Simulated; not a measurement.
The elements of this relaxed trial crystal are hidden behind letters.

```
lattice vectors (Å)
   2.9838    0.0000    0.0000
   0.0000    2.9838    0.0000
   0.0000    0.0000    8.4573
fractional positions
X 0.0000 0.0000 0.0000
Z 0.5000 0.5000 0.2466
Z 0.0000 0.0000 0.5000
Z 0.5000 0.5000 0.7534
Q 0.0000 0.0000 0.2437
Q 0.5000 0.5000 0.5000
Q 0.0000 0.0000 0.7563
Q 0.5000 0.5000 0.0000
```

Computed with DFT PBE, scalar-relativistic, plane waves, PAW. Cutoff 420 eV, Γ-centred 10×10×4 mesh (8-atom cell), Gaussian smearing of 0.02 eV, no spin polarisation.

| Quantity | Value |
| --- | --- |
| Space group | P4/mmm (No. 123) |
| Conventional cell | a = 2.984 Å, c = 8.457 Å |
| Volume per atom | 9.41 Å³ |
| Density | 6.44 g/cm³ |
| Formation energy | −0.251 eV/atom |
| Gap on the 10×10×4 mesh of the 8-atom cell | 0.73 eV |

Energies are uncorrected and count from the elements' standard states at the same level.

Question: X is a p-block element of period 3, Z is a p-block element of period 4 and Q is a p-block element of period 2. Which elements are they?

Answer: X = Al, Z = Ga, Q = N, so the formula is AlGa3N4. Density times volume gives a mean mass of 6.44 × 9.41/1.6605 = 36.5 u per atom, and this set has 36.5 u. Around Al lie 6 N at 2.06–2.11 Å; Ga on a site of symmetry 4mm is surrounded by 6 N at 2.09–2.14 Å; around N on a site of symmetry 4mm lie 1 Al at 2.06 Å and 5 Ga at 2.11–2.17 Å; 3 more sites not described. Other sets within the hints have nearly the same mass, so mass alone doesn't settle it; this one was computed.

Kohn–Sham gaps at this level usually fall short of measured ones. Symmetry constrained the relaxation, so the result can be a saddle point. Another cell of AlGa3N4 relaxed alike, in P-4m2, lies 0.41 eV/atom lower, so this cell isn't the stable form at this level.

Wall-clock times with 8 atoms in the input, where recorded: PBE single point (2 runs), 1.6 to 6.1 s each; PBE cell relaxation (3 runs), 10 to 14 s each. They ran on one thread of AMD EPYC 9B45 (Zen 5). Launch command: `dft run input.yaml --threads 1 --pin off --max-ram 2560MiB --backend cpu --events-out ev --progress --plain --runs-dir out`. This isn't a like-for-like benchmark. The hosts were shared with other jobs. The program was a development build.
